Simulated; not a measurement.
Method: DFT PBE, scalar-relativistic, plane waves, PAW. All cells share a 420 eV cutoff and Γ-centred k meshes spaced about 0.3 Å⁻¹ or finer (0.25 for metals, 2π included). No spin polarisation.

These are static total energies at zero pressure.

Two relaxed structures of GaAgI3:

A.

```
Ga Ag I
1.0
     4.04462    2.33516    3.49977
    -4.04462    2.33516    3.49977
     0.00000   -4.67032    3.49977
Ga Ag I
1 1 3
Direct
  0.35688 0.35688 0.35688
  0.72678 0.72678 0.72678
  0.72030 0.22679 0.72030
  0.72030 0.72030 0.22679
  0.22679 0.72030 0.72030
```

B.

```
Ga Ag I
1.0
     4.31776    0.00000    0.00000
     0.00000    4.31776    0.00000
     0.00000    0.00000    9.00466
Ga Ag I
1 1 3
Direct
  0.00000 0.00000 0.50000
  0.50000 0.50000 0.00000
  0.50000 0.50000 0.31182
  0.50000 0.50000 0.68818
  0.00000 0.00000 0.00000
```

**Question.** Which form is favoured at zero pressure, and by what margin per atom?

**Answer.** B is lower, by 16 meV/atom. A has space group R3m (No. 160), 39.7 Å³/atom and no gap on its mesh; B has space group P4/mmm (No. 123), 33.6 Å³/atom and no gap. Counting I atoms around Ag and Ga (those within 1.25 times the shortest such distance or 1.15 times the sum of covalent radii; the shortest distance is added where it is long for a bond), A has Ga 3 from 3.1 Å, Ag 6 and B has Ga 8 from 3.5 Å, Ag 6. The denser one is the lower, and pressure would at first widen the difference. Both come from trial cells of a structure search, whose lowest cell (P-31m, 38.3 Å³/atom) lies 91 meV/atom below the lower of the two.

The k mesh leaves some 4 meV/atom of noise in the energy of each metallic cell. Spin–orbit coupling, which can matter for I, is left out. In R3m, P4/mmm an odd number of electrons in the primitive cell allows no gap without spin; a larger cell or a magnetic state could open one. Cells relaxed within their symmetry can be saddle points. Some candidate types were left out of the draw beforehand, so a known form may be missing.

Time and hardware: 3 of the runs behind this (PBE cell relaxation; inputs of 5 to 10 atoms) needed 2.3 to 22 min of wall time each, on one thread of Intel Xeon at 2.5 GHz (Skylake/Cascade Lake). Launch command: `dft run input.yaml --threads 1 --pin off --max-ram 2560MiB --backend cpu --events-out ev --progress --plain --runs-dir out`. The hosts were shared, so the times are rough. The program was a development build.
